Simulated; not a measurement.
# B2AsN (ordering on zincblende) by several functionals

All numbers come from a PAW code. The calculation is non-magnetic, and the structure need not be a phase that has been made.

The cell is B2AsN as one 8-atom ordering (Pmn2_1) on the zincblende lattice; cell and atoms were relaxed with r2SCAN. It is orthorhombic, Pmn2_1 (No. 31); conventional cell a = 3.017 Å, b = 6.047 Å, c = 4.155 Å, 9.48 Å³ an atom. Around N lie 4 B at 1.57–1.79 Å; around B lie 3 N at 1.59–1.79 Å and 1 As at 2.05 Å; around As lie 4 B at 1.97–2.06 Å; around B lie 1 N at 1.57 Å and 3 As at 1.97–2.06 Å.

```
CELL_PARAMETERS angstrom
3.01706 0.00000 0.00000
0.00000 6.04727 0.00000
0.00000 0.00000 4.15466
ATOMIC_POSITIONS crystal
N 0.00000 0.40409 0.98329
B 0.50000 0.41041 0.21289
N 0.50000 0.59591 0.48329
B 0.00000 0.58959 0.71289
As 0.00000 0.86477 0.00238
B 0.50000 0.82384 0.30143
As 0.50000 0.13523 0.50238
B 0.00000 0.17616 0.80143
```

Relaxed lattice by functional, symmetry kept:
```csv
functional,k mesh,a (Å),b (Å),c (Å),volume (Å³/atom)
PBE,8×4×6,3.022,6.078,4.168,9.57
r2SCAN,8×4×6,3.017,6.047,4.155,9.48
```

Band edges at fixed r2SCAN geometry:

| level | k mesh | gap (eV) | kind | edges | least direct gap (eV) | rough cost |
| --- | --- | --- | --- | --- | --- | --- |
| PBE | 8×4×6 | 0.16 | indirect | Y → Γ | 0.29 | 30 core-seconds |
| PBE+SOC | 8×4×6 | 0.16 | indirect | Y → (0, 0, -0.003) | 0.30 | 2.2 core-minutes |
| r2SCAN | 8×4×6 | 0.38 | indirect | Y → Γ | 0.53 | 40 core-seconds |
| HSE06 | 6×4×4 | 0.87 | indirect | Y → Γ | 1.03 | 6 core-minutes |
| PBE0 | 6×4×4 | 1.58 | indirect | Y → Γ | 1.73 | 7 core-minutes |

PBE, PBE+SOC: smearing of 0.02 eV; the others have fixed occupations.
Wave cutoffs: 420 eV, 500 eV (r2SCAN).
Points off the special ones are mesh points or PBE's searched band edges, reused at the other levels.
Costs come from shared machines and give only the order; PBE's includes the band path. The runs had 4 threads of Arm Neoverse V1 (shared host).

The HSE06 gap is indirect, 0.87 eV (Y to Γ), below the direct gap of 1.03 eV at Γ. Spin-orbit coupling changes the PBE gap by +0.004 eV, to 0.16 eV. With so small a gap spin-orbit coupling can invert the bands, which the size of the gap doesn't show: the edges may have crossed and parted again.

r2SCAN covers 31 % of the step from PBE to HSE06, while HSE06 needs about 9 times r2SCAN's rough cost (on a coarser mesh). For gaps to 0.1 eV, spin-orbit coupling (up to 0.01 eV here) can be left out. Among these functionals the gap stays indirect.

Only the levels marked +SOC include spin-orbit coupling.
